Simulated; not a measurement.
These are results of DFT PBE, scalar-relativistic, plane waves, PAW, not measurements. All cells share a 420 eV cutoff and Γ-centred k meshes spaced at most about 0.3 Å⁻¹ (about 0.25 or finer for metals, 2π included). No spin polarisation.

Temperature and zero-point effects are left out.

Two forms of TiSiMo4 were relaxed alike.

A.

```xyz
6
Lattice="2.9957 0.0000 0.0000 -1.4979 2.5944 0.0000 0.0000 0.0000 12.1469" Properties=species:S:1:pos:R:3 pbc="T T T"
Ti    0.0000    0.0000    6.0734
Si    0.0000    0.0000    0.0000
Mo    1.4979    0.8648    1.9199
Mo    0.0000    1.7296    3.9653
Mo    0.0000    1.7296    8.1816
Mo    1.4979    0.8648   10.2270
```

B.

```xyz
6
Lattice="0.0000 3.6635 3.6635 3.6635 0.0000 3.6635 3.6635 3.6635 0.0000" Properties=species:S:1:pos:R:3 pbc="T T T"
Ti    0.0000    0.0000    0.0000
Si    1.8317    1.8317    1.8317
Mo    2.7508    2.7508    4.5762
Mo    4.5762    4.5762    4.5762
Mo    4.5762    2.7508    2.7508
Mo    2.7508    4.5762    2.7508
```

Problem. Which is lower in energy, and by how much?

Solution. A is lower, by 153 meV/atom. A has space group P-6m2 (No. 187), 15.7 Å³/atom and no gap on its mesh; B has space group F-43m (No. 216), 16.4 Å³/atom and no gap. Counting Mo or Ti atoms around Si (for each partner element, those within 1.25 times its shortest distance or 1.15 times the sum of covalent radii, where it is the nearest in units of that sum or under 1.3), A has Si 6 and B has Si 16. The denser one is the lower, and pressure would at first widen the difference. Even the lower one lies +0.06 eV/atom against the reference forms of the elements (uncorrected), so neither is stable at this level. Both come from invented guesses.

Cells relaxed within their symmetry can be saddle points.
